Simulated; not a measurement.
## Two states of FeF2

```
Fe F
1.0
     4.99635    0.00000    0.00000
     0.00000    4.99635    0.00000
     0.00000    0.00000    3.28436
Fe F
2 4
Direct
  0.00000 0.00000 0.00000
  0.50000 0.50000 0.50000
  0.30400 0.30400 0.00000
  0.69600 0.69600 0.00000
  0.80400 0.19600 0.50000
  0.19600 0.80400 0.50000
```

Method: PBE, with U_eff = 5.26 eV on Fe d (all-electron-ortho-atomic projectors); PAW, plane waves to 420 eV, 5×5×7 Γ-centred mesh, fermi-dirac occupations (width 0.0247 eV), atoms fixed.

State A: Fe1 up, Fe2 down (collinear spin). State B: Fe1 up, Fe2 up (collinear spin).

**Question.** Which state is lower, and how do they differ?

**Answer.** State A is lower by 3.5 meV an atom at zero smearing.

| state | free energy (meV/atom) | largest moment in a small sphere (μB) | net moment (μB/cell) | gap on mesh (eV) | pressure (GPa) | largest force (eV/Å) |
| --- | --- | --- | --- | --- | --- | --- |
| A | 0.0 | 3.54 | 0.00 | 3.66 | -3.6 | 0.24 |
| B | 3.5 | 3.55 | 8.00 | 3.36 | -3.4 | 0.23 |

Origin: a known structure type with other elements, at an estimated volume, so it need not be a known compound. Caveats: gaps of Fe, Co and Ni magnets come out low on these datasets; an odd or shifted mesh can miss the band edges, so this level's true gap may be smaller.

Cost: of two timed runs behind this (inputs of 6 atoms), the shorter took 51 s of wall time and the longer 72 s, on one thread (processor not recorded). The program was a development build.
